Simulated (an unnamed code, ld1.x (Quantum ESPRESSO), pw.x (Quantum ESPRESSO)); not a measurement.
# Equation-of-state test of one RRKJ potential (Cu (Z = 29))

```json
{
 "Element": "copper",
 "Generator": "ld1.x (Quantum ESPRESSO) 7.5",
 "Type": "norm-conserving RRKJ (Kleinman–Bylander form)",
 "Functional": "PBE",
 "Relativity": "scalar-relativistic",
 "Frozen core": "[Ar]",
 "Valence charge": "11",
 "Reference configuration": "3d10 4s0.5 4p0 (charge +0.5)",
 "Partial waves": "4s (bound): rc 2.45 bohr; 4p (bound, empty): rc 2.85 bohr; 3d (bound): rc 1.40 bohr; 4f channel at 0.05 Ry: rc 2.55 bohr",
 "Local potential": "all-electron potential smoothed inside 2.70 bohr (lloc = -1)",
 "Core correction": "none",
 "rho0": "0.02"
}
```

Atomic tests: cutoffs needed: 100 Ry and 140 Ry (the cutoffs (Ry, on a coarse ladder) from which the occupation-weighted sum of valence levels, in a spherical-Bessel basis at the reference potential, stays within 10 and 1 mRy of its value at 400 Ry); ghost test: no extra level below or beside the all-electron valence levels (s, p, d, f tested) (spherical-Bessel basis up to 400 Ry, 20 bohr box); configuration tests: 1 of 7 tests not solved or not reliable.

Crystal test: fcc Cu in pw.x 7.5, no spin, 15³ k-points, Fermi–Dirac smearing 0.01 Ry, cutoffs 170/680 Ry. The reference is all-electron LAPW (unnamed code) with the same functional, mesh and smearing; V0 and B0 come from Birch–Murnaghan fits to the pressures at five volumes. Errors are pseudo minus all-electron; Δ is the rms difference of the E(V) curves that follow from these fits, minima aligned, over ±6 % about the mean V0. Mesh and smearing are coarse, so the numbers serve the comparison and aren't converged zero-temperature values; the lattice is a test structure that the element need not adopt.

All-electron: a0 = 3.629 Å (V0 = 11.95 Å³/atom), B0 = 140.8 GPa.

**Question.** How far does the potential miss the all-electron equation of state?

**Answer.** mean pressure error (GPa): +4.89; a0 (Å): 3.663; a0 error (%): +0.93; B0 error (%): +18.3; Δ (meV/atom): 11.9. The largest radius (2.85 bohr) exceeds half the bond length (2.43 bohr), so the spheres overlap, which is one possible source of error among others. This is a poor potential for the solid. Atomic configuration tests: 1 of 7 tests not solved or not reliable.

```json
{"V (Å³/atom)": "11.403", "P all-electron (GPa)": "7.47", "P pseudo (GPa)": "14.97"}
{"V (Å³/atom)": "11.703", "P all-electron (GPa)": "3.14", "P pseudo (GPa)": "9.25"}
{"V (Å³/atom)": "12.003", "P all-electron (GPa)": "-0.58", "P pseudo (GPa)": "4.16"}
{"V (Å³/atom)": "12.303", "P all-electron (GPa)": "-3.78", "P pseudo (GPa)": "-0.27"}
{"V (Å³/atom)": "12.603", "P all-electron (GPa)": "-6.53", "P pseudo (GPa)": "-3.92"}
```

**Question.** At the middle volume, how do free energy and pressure move when the wave cutoff is lowered (ecutrho kept at four times it)?

**Answer.**

```
cutoff (Ry)  shift of F (meV/atom)  shift of P (GPa)
         76                +2537.4           -298.80
        102                 +104.2             +0.23
        136                   +7.0             -0.70
```

The run at the middle volume (120 k-points, 9 iterations) took about 2.4 min on one core of a shared host (Neoverse-N1, 64 threads, 498 GiB, load 12).
